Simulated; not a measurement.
MnCoC4N4: competing structures

Level of theory: DFT PBE, scalar-relativistic, plane waves, PAW. All cells share a 420 eV cutoff and Γ-centred k meshes spaced at most about 0.3 Å⁻¹ (about 0.25 or finer for metals, 2π included). Spin is collinear.

Formation energies are uncorrected and refer to the elements' standard structures at the same level (N₂ as a molecule).

Temperature and zero-point effects are left out. The comparison covers the computed candidates alone. Kohn–Sham gaps at this level usually fall short of measured ones. In such compounds of Co and Mn a zero gap at this level may well be an artefact, since no Hubbard U is applied. The reference form of C is held partly by dispersion forces, which this level lacks. The magnetic state reached may not be the lowest.

Invented guesses were relaxed alike, and ends that match in structure, energy and magnetic state were merged. ΔE counts from the first row. Coordination counts N atoms around C, Co and Mn (those within 1.25 times the shortest such distance or 1.15 times the sum of covalent radii, 1.27 where that leaves under three; the shortest distance is added where it exceeds 1.18 times the sum of covalent radii). The ends were matched against large subsets of the Crystallography Open Database and the Materials Project, so a missing match doesn't prove that a structure is unreported.

```csv
#,reached from,type and space group,atoms,Å³/atom,coordination,ΔE (meV/atom),gap on mesh (eV),moments,in databases
1,stacked square cyanide-bridged sheets,P4/mmm (No. 123),10,16.5,"Mn 4, Co 4 from 3.0 Å, C 1",0,0.00,"parallel, 2.7 μB",no match
2,two interpenetrating cyanide-bridged diamond nets,P-43m (No. 215),10,20.1,"Mn 4, Co 4 from 3.1 Å, C 1",62,1.02,"opposed, unequal moments (Mn +3.6, Co -1.8 μB)",no match
3,two interpenetrating cyanide-bridged diamond nets,P-43m (No. 215),10,20.9,"Mn 4 from 3.2 Å, Co 4, C 1",133,1.22,"opposed, unequal moments (Mn +3.6, Co -2.2 μB)",no match
```

The lowest: Space group P4/mmm (No. 123), tetragonal, a = 6.945 Å, c = 3.416 Å. Around Mn lie 4 N at 1.90 Å; around Co lie 4 C at 1.84 Å; around C lie 1 N at 1.17 Å and 1 Co at 1.84 Å; N has 1 C at 1.17 Å and 1 Mn at 1.90 Å. Its energy over the elements is +0.28 eV/atom. The separate elements lie lower, so it is unstable against them. An observed structure of this formula, if there is one, may be missing.

```
CELL_PARAMETERS angstrom
6.94465 0.00000 0.00000
0.00000 6.94465 0.00000
0.00000 0.00000 3.41569
ATOMIC_POSITIONS crystal
Mn 0.50000 0.50000 0.00000
Co 0.00000 0.00000 0.00000
C 0.18688 0.81312 0.00000
C 0.81312 0.18688 0.00000
C 0.18688 0.18688 0.00000
C 0.81312 0.81312 0.00000
N 0.30651 0.69349 0.00000
N 0.69349 0.30651 0.00000
N 0.30651 0.30651 0.00000
N 0.69349 0.69349 0.00000
```

The second: Space group P-43m (No. 215), cubic, a = 5.862 Å. Mn has 4 N at 2.00 Å; around Co lie 4 C at 1.91 Å; C has 1 N at 1.17 Å and 1 Co at 1.91 Å; N is surrounded by 1 C at 1.17 Å and 1 Mn at 2.00 Å. The shortest distance is 1.17 Å (C–N) in the first and 1.17 Å (C–N) in the second. Cells relaxed within their symmetry can be saddle points.

```xyz
10
Lattice="5.8623 0.0000 0.0000 0.0000 5.8623 0.0000 0.0000 0.0000 5.8623" Properties=species:S:1:pos:R:3 pbc="T T T"
Mn    2.9312    2.9312    2.9312
Co    0.0000    0.0000    0.0000
C     1.1004    1.1004    1.1004
C     1.1004    4.7619    4.7619
C     4.7619    1.1004    4.7619
C     4.7619    4.7619    1.1004
N     1.7783    1.7783    1.7783
N     1.7783    4.0841    4.0841
N     4.0841    1.7783    4.0841
N     4.0841    4.0841    1.7783
```

Some types were kept out of the candidates beforehand, so the set may lack a known form.
